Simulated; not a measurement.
BaF2 (1T monolayer) was relaxed with 5 functionals, cell and atoms free, the symmetry of the start kept (meshes: PBE 12×12×1, r2SCAN 6×6×1, PBEsol 6×6×1, LDA 6×6×1, HSE06 6×6×1). The structure was generated, not taken from experiment, and needn't be the ground state; spin polarisation is off.

The PBEsol result:
```cif
data_structure
_symmetry_space_group_name_H-M 'P 1'
_symmetry_Int_Tables_number 1
_cell_length_a 4.1496
_cell_length_b 4.1496
_cell_length_c 29.8304
_cell_angle_alpha 90.000
_cell_angle_beta 90.000
_cell_angle_gamma 120.000
_cell_volume 444.83
loop_
_atom_site_label
_atom_site_type_symbol
_atom_site_fract_x
_atom_site_fract_y
_atom_site_fract_z
_atom_site_occupancy
Ba1 Ba 0.00000 0.00000 0.30171 1
F1 F 0.33333 0.66667 0.33364 1
F2 F 0.66667 0.33333 0.26977 1
```
Periodic in the plane only; c spans the vacuum.

The sheet's in-plane cell has a = 4.150 Å, b = 4.150 Å (γ = 120.0°), and its outermost atoms lie 1.91 Å apart along the normal. Ba has 6 F at 2.58 Å; F has 3 Ba at 2.58 Å.

(1) How does the cell change with HSE06?

(2) What lattice does LDA give?

(3) Held at the r2SCAN cell, what mean stress do LDA and PBE find, and does its sign point to their own minimum?

Results:

(1) a = 4.196 Å; the area differs by +2.2 % from PBEsol's. Ba has 6 F at 2.60 Å; F has 3 Ba at 2.60 Å.

(2) a = 4.102 Å; the area differs by -2.3 % from PBEsol's. Ba has 6 F at 2.54 Å; F has 3 Ba at 2.54 Å.

(3) Yes. LDA -2.03 N/m, and its relaxed area is -4.8 % from r2SCAN's; PBE +0.33 N/m, and its relaxed area is +0.2 % from r2SCAN's. Compression counts positive, so a positive stress asks for a larger cell.

Cost: 7 timed runs behind this (inputs of 3 atoms) needed 5.1 s to 3 min of wall time each (median 35 s), on 2 threads of AMD EPYC 7R13 (Zen 3), plus one NVIDIA H100 GPU for 5 of the runs. Among them: LDA single point, 5.1 s on 2 threads; HSE06 relaxation, 3 min on one NVIDIA H100 GPU, with 2 threads. Each time covers all that its run computed. The hosts were shared with other jobs. The program was a development build.
